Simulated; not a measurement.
Consider a crystal of GePt in space group Fm-3m (No. 225), with Ge on 4a; Pt on 4b. The guess for GePt was made by a generator: species swapped into a database cell of SmSe, with Ge on the Sm sites and Pt on the Se sites.

The calculation used DFT PBE, scalar-relativistic, plane waves, PAW. Cutoff 420 eV, Γ-centred mesh, Gaussian smearing, no spin polarisation.

The zero of energy is the elements' standard structures at the same level; no fitted shifts are applied.

Question: Predict the relaxed structure.

Answer:

Space group Fm-3m (No. 225). a = 5.212 Å, b = 5.212 Å, c = 5.212 Å, α = 90.00°, β = 90.00°, γ = 90.00°
| atom | site | symmetry | x | y | z |
| --- | --- | --- | --- | --- | --- |
| Ge | 4a | m-3m | 0.0000 | 0.0000 | 0.0000 |
| Pt | 4b | m-3m | 0.5000 | 0.0000 | 0.0000 |

It has the rock salt type. Around Ge lie 6 Pt at 2.61 Å; Pt has 6 Ge at 2.61 Å.

Question: And its energy and gap?

Answer: The formation energy is −0.20 eV/atom and the gap on the 14×14×14 mesh of the 2-atom cell is 0 eV (a metal).

The last run used Gaussian smearing of 0.10 eV. These runs have no spin–orbit coupling, which can matter for Pt. A structure relaxed within its symmetry needn't be a true minimum. Another cell of the same search, in Pnma, lies 265 meV/atom lower, so this cell isn't the stable form at this level.

Run times: 3 of the runs behind this (PBE cell relaxation; inputs of 2 to 8 atoms) took 1.7 to 74 s of wall time each, on one thread of AMD EPYC 9R45 (Zen 5). Launch command: `dft run input.yaml --threads 1 --pin off --max-ram 2560MiB --backend cpu --events-out ev --progress --plain --runs-dir out`. The hosts were shared, so the times are rough. The program was a development build.
